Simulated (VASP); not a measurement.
# AlAs in VASP: one cell, several levels of theory, part 2 of 2

VASP 6.6.1, plane waves, PAW. The steps go on from the part before.

## Step 3: r2SCAN

Input file INCAR:

```
ENCUT = 520.000000
SIGMA = 0.020000
EDIFF = 1.00e-07
ALGO = Normal
METAGGA = R2SCAN
PREC = Accurate
IBRION = -1
ISIF = 2
ISMEAR = -1
NBANDS = 11
NELM = 120
NSW = 0
LASPH = .TRUE.
LCHARG = .FALSE.
LWAVE = .FALSE.
LREAL = .FALSE.
```

Input file KPOINTS:

```
KPOINTS created by Atomic Simulation Environment
0
Gamma
6 6 6
0 0 0
```

Input file POSCAR:

```
Al As
 1.0000000000000000
    -0.0142000000000000    2.7465000000000002    2.7928999999999999
     2.8597000000000001   -0.0695000000000000    2.8481999999999998
     2.8430000000000000    2.7850999999999999   -0.0528000000000000
 Al  As
   1   1
Cartesian
  2.8402438700000001  5.4788667800000006  2.7570585299999997
  1.4724550500000000  1.3592127900000002  1.3613551499999998
```

Command:

```bash
> mpirun -np 1 vasp_std
```

Standard output, without the iteration lines:

```text
POSCAR found type information on POSCAR AlAs
 POSCAR found :  2 types and       2 ions
 -----------------------------------------------------------------------------
|                                                                             |
|                                                                             |
|     You enforced a specific xc type in the INCAR file but a different       |
|     I HOPE YOU KNOW WHAT YOU ARE DOING!                                     |
|                                                                             |
 -----------------------------------------------------------------------------

 LDA part: xc-table for (None), standard interpolation
 POSCAR, INCAR and KPOINTS ok, starting setup
 FFT: planning ... GRIDC
 FFT: planning ... GRID_SOFT
 FFT: planning ... GRID
 WAVECAR not read
 entering main loop
```

OSZICAR:

```text
N       E                     dE             d eps       ncg     rms          rms(c)
DAV:   1     0.380217487222E+00    0.38022E+00   -0.30146E+03  2464   0.558E+02
DAV:   2    -0.228990583404E+02   -0.23279E+02   -0.22278E+02  3142   0.901E+01
DAV:   3    -0.238870331681E+02   -0.98797E+00   -0.98630E+00  3122   0.186E+01
DAV:   4    -0.238943104284E+02   -0.72773E-02   -0.72767E-02  2836   0.193E+00
DAV:   5    -0.238944569190E+02   -0.14649E-03   -0.14649E-03  3095   0.267E-01    0.437E+00
DAV:   6    -0.226348285523E+02    0.12596E+01   -0.64940E-01  2793   0.356E+00    0.253E+00
DAV:   7    -0.226368152287E+02   -0.19867E-02   -0.18844E-01  2797   0.201E+00    0.104E+00
DAV:   8    -0.226430996889E+02   -0.62845E-02   -0.12048E-02  3091   0.687E-01    0.201E-01
DAV:   9    -0.226429745030E+02    0.12519E-03   -0.14097E-03  2815   0.166E-01    0.134E-01
DAV:  10    -0.226430178248E+02   -0.43322E-04   -0.12951E-04  2926   0.861E-02    0.385E-02
DAV:  11    -0.226430145364E+02    0.32884E-05   -0.12779E-05  2818   0.171E-02    0.151E-02
DAV:  12    -0.226430157230E+02   -0.11867E-05   -0.22323E-06  2937   0.755E-03    0.413E-03
DAV:  13    -0.226430161375E+02   -0.41447E-06   -0.31079E-07  2813   0.236E-03    0.844E-04
DAV:  14    -0.226430162686E+02   -0.13113E-06   -0.16093E-08  1508   0.839E-04    0.135E-04
DAV:  15    -0.226430162469E+02    0.21720E-07   -0.18656E-09  1400   0.266E-04
   1 F= -.22643016E+02 E0= -.22643016E+02  d E =-.946479E-11
```

OUTCAR, selected sections:

```text
k-points           NKPTS =    112   k-points in BZ     NKDIM =    112   number of bands    NBANDS=     11

   NELECT =       8.0000    total number of electrons

   dimension x,y,z NGX =    30 NGY =   30 NGZ =   30
   dimension x,y,z NGXF=    60 NGYF=   60 NGZF=   60

  energy-cutoff  :      520.00
  volume of cell :       45.56
      direct lattice vectors                 reciprocal lattice vectors
    -0.014200000  2.746500000  2.792900000    -0.174019820  0.181033692  0.179139920
     2.859700000 -0.069500000  2.848200000     0.173902812 -0.174252744  0.172241964
     2.843000000  2.785100000 -0.052800000     0.175947607  0.176180532 -0.172358973

 k-points in reciprocal lattice and weights: KPOINTS created by Atomic Simulation Env
   0.00000000  0.00000000  0.00000000       0.005
   0.16666667  0.00000000  0.00000000       0.009
   0.33333333  0.00000000 -0.00000000       0.009
   0.50000000 -0.00000000  0.00000000       0.005
   0.00000000  0.16666667 -0.00000000       0.009
   0.16666667  0.16666667 -0.00000000       0.009
   0.33333333  0.16666667  0.00000000       0.009
   0.50000000  0.16666667  0.00000000       0.009
[... 104 more k-points ...]

 E-fermi :   4.2539

 k-point     1 :       0.0000    0.0000    0.0000
  band No.  band energies     occupation
      1      -8.6661      2.00000
      2       3.3229      2.00000
      3       3.7053      2.00000
      4       3.8573      2.00000
      5       6.2254      0.00000
      6       8.0755      0.00000
      7       8.4437      0.00000
      8       8.5734      0.00000
      9      12.9692      0.00000
     10      13.3253      0.00000
     11      13.3548      0.00000

 k-point     2 :       0.1667    0.0000    0.0000
  band No.  band energies     occupation
      1      -8.3803      2.00000
      2       1.6589      2.00000
      3       3.1704      2.00000
      4       3.4291      2.00000
      5       6.8249      0.00000
      6       8.5399      0.00000
      7       8.8930      0.00000
      8       9.5560      0.00000
      9      12.2940      0.00000
     10      12.4510      0.00000
     11      14.1585      0.00000

 k-point     3 :       0.3333    0.0000   -0.0000
  band No.  band energies     occupation
      1      -7.6571      2.00000
      2      -0.8395      2.00000
      3       2.7711      2.00000
      4       2.9852      2.00000
      5       6.3444      0.00000
      6       8.5773      0.00000
      7       9.1286      0.00000
      8      11.7211      0.00000
      9      13.0226      0.00000
     10      13.3632      0.00000
     11      14.0048      0.00000

 k-point     4 :       0.5000   -0.0000    0.0000
  band No.  band energies     occupation
      1      -7.1532      2.00000
      2      -1.9789      2.00000
      3       2.6083      2.00000
      4       2.8105      2.00000
      5       6.1047      0.00000
      6       8.3562      0.00000
      7       8.9434      0.00000
      8      11.9176      0.00000
      9      15.4453      0.00000
     10      15.7654      0.00000
     11      16.0750      0.00000

 k-point     5 :       0.0000    0.1667   -0.0000
  band No.  band energies     occupation
      1      -8.4041      2.00000
      2       1.5465      2.00000
      3       3.1386      2.00000
      4       3.6179      2.00000
      5       7.0562      0.00000
      6       8.7669      0.00000
      7       8.9160      0.00000
      8       9.2021      0.00000
      9      12.3365      0.00000
     10      12.7037      0.00000
     11      14.2165      0.00000

 k-point     6 :       0.1667    0.1667   -0.0000
  band No.  band energies     occupation
      1      -8.2947      2.00000
      2       1.6363      2.00000
      3       2.7862      2.00000
      4       2.9343      2.00000
      5       7.3500      0.00000
      6       8.0238      0.00000
      7       9.5931      0.00000
      8       9.8603      0.00000
      9      11.0798      0.00000
     10      13.6955      0.00000
     11      15.1453      0.00000

 k-point     7 :       0.3333    0.1667    0.0000
  band No.  band energies     occupation
      1      -7.6955      2.00000
      2      -0.2577      2.00000
      3       2.2516      2.00000
      4       2.3717      2.00000
      5       7.0576      0.00000
      6       8.3606      0.00000
      7       9.5281      0.00000
      8      10.4172      0.00000
      9      13.1358      0.00000
     10      14.4672      0.00000
     11      15.3220      0.00000

 k-point     8 :       0.5000    0.1667    0.0000
  band No.  band energies     occupation
      1      -7.0499      2.00000
      2      -1.6982      2.00000
      3       1.5464      2.00000
      4       2.2466      2.00000
      5       6.9239      0.00000
      6       8.6159      0.00000
      7       9.9806      0.00000
      8      11.1930      0.00000
      9      13.8747      0.00000
     10      15.7204      0.00000
     11      16.6310      0.00000

 k-point     9 :      -0.3333    0.1667   -0.0000
  band No.  band energies     occupation
      1      -7.2535      2.00000
      2      -1.2479      2.00000
      3       1.2421      2.00000
      4       2.6204      2.00000
      5       7.2869      0.00000
      6       8.7612      0.00000
      7       9.6964      0.00000
      8      11.6467      0.00000
      9      12.9349      0.00000
     10      14.3237      0.00000
     11      15.9774      0.00000

 k-point    10 :      -0.1667    0.1667    0.0000
  band No.  band energies     occupation
      1      -7.9750      2.00000
      2       0.4339      2.00000
      3       1.8837      2.00000
      4       3.1831      2.00000
      5       7.8175      0.00000
      6       8.7549      0.00000
      7       9.2268      0.00000
      8      10.0580      0.00000
      9      11.5067      0.00000
     10      13.9379      0.00000
     11      15.8126      0.00000

 k-point    11 :       0.0000    0.3333   -0.0000
  band No.  band energies     occupation
      1      -7.7503      2.00000
      2      -0.8825      2.00000
      3       2.7715      2.00000
      4       3.2461      2.00000
      5       6.6101      0.00000
      6       8.8601      0.00000
      7       9.0824      0.00000
      8      11.7112      0.00000
      9      13.2014      0.00000
     10      13.5955      0.00000
     11      13.8329      0.00000

 k-point    12 :       0.1667    0.3333   -0.0000
  band No.  band energies     occupation
      1      -7.7594      2.00000
      2      -0.2123      2.00000
      3       2.1443      2.00000
      4       2.4596      2.00000
      5       7.1607      0.00000
      6       8.7869      0.00000
      7       9.7329      0.00000
      8      10.5087      0.00000
      9      12.9101      0.00000
     10      14.4531      0.00000
     11      15.5548      0.00000

 k-point    13 :       0.3333    0.3333   -0.0000
  band No.  band energies     occupation
      1      -7.3356      2.00000
      2      -0.7211      2.00000
      3       1.7837      2.00000
      4       1.8591      2.00000
      5       6.0239      0.00000
      6       7.0614      0.00000
      7      12.1885      0.00000
      8      12.4263      0.00000
      9      13.5070      0.00000
     10      15.2730      0.00000
     11      18.1223      0.00000

 k-point    14 :       0.5000    0.3333   -0.0000
  band No.  band energies     occupation
      1      -6.7935      2.00000
      2      -1.5828      2.00000
      3       0.9026      2.00000
      4       1.6470      2.00000
      5       6.0628      0.00000
      6       7.7657      0.00000
      7      11.9502      0.00000
      8      12.5162      0.00000
      9      15.0757      0.00000
     10      16.4246      0.00000
     11      17.2320      0.00000

 k-point    15 :      -0.3333    0.3333   -0.0000
  band No.  band energies     occupation
      1      -6.8013      2.00000
      2      -1.4195      2.00000
      3       0.0644      2.00000
      4       2.0266      2.00000
      5       6.6013      0.00000
      6      10.5055      0.00000
      7      11.4782      0.00000
      8      11.7083      0.00000
      9      12.3845      0.00000
     10      13.3055      0.00000
     11      18.4627      0.00000

 k-point    16 :      -0.1667    0.3333    0.0000
  band No.  band energies     occupation
      1      -7.3276      2.00000
      2      -1.2684      2.00000
      3       1.3415      2.00000
      4       2.7041      2.00000
      5       7.4296      0.00000
      6       8.9405      0.00000
      7       9.8519      0.00000
      8      11.5212      0.00000
      9      12.6360      0.00000
     10      14.5654      0.00000
     11      16.0364      0.00000

[... the tables of k-points 17 to 112 left out ...]

  Total       -0.0046470      0.3556584      0.0764747      0.6232769      0.5156978     -0.3413979
  in kB       -0.1634090     12.5063939      2.6891606     21.9169431     18.1340253    -12.0049346
  external PRESSURE =       5.0107152 kB  Pullay stress =       0.0000000 kB

 POSITION                                       TOTAL-FORCE (eV/Angst)
 -----------------------------------------------------------------------------------
      2.84024      5.47887      2.75706         0.158232      0.435683     -0.580382
      1.47246      1.35921      1.36136        -0.158232     -0.435683      0.580382
 -----------------------------------------------------------------------------------
    total drift:                                0.003987     -0.000664     -0.001041

  FREE ENERGIE OF THE ION-ELECTRON SYSTEM (eV)
  ---------------------------------------------------
  free  energy   TOTEN  =       -22.6430162469 eV

  energy  without entropy=      -22.6430162469  energy(sigma->0) =      -22.64301625
```

The r2SCAN gap is 1.49 eV and indirect (Γ to (0.50, 0.00, 0.50)) among the points of the k mesh, with 2.37 eV as the least direct one. Pressure: 0.50 GPa, and the largest force is 0.743 eV/Å, on atom 1 (Al).

## Step 4: Results

This closing draws on all 2 parts.

```
 level  gap (eV)  pressure (GPa)  largest force (eV/Å)  unnamed: gap (eV)  unnamed: pressure (GPa)  unnamed: force (eV/Å)
   PBE     1.15*            2.60                 0.740              1.16                    2.42                 0.734
r2SCAN     1.49*            0.50                 0.743              1.50                    0.54                 0.739
```

A star marks a gap among the mesh's points alone.

In words: The gap runs from 1.15 eV (PBE) to 1.49 eV (r2SCAN). At this one volume the pressure spans 0.5 GPa (r2SCAN) to 2.6 GPa (PBE): PBE wants the largest cell and r2SCAN the smallest. Forces up to 0.74 eV/Å (r2SCAN) show atoms off their equilibrium places at that level; the least is 0.740 eV/Å (PBE). Datasets and cutoffs are each program's own. VASP's cell holds 8 valence electrons and the unnamed code's 18.
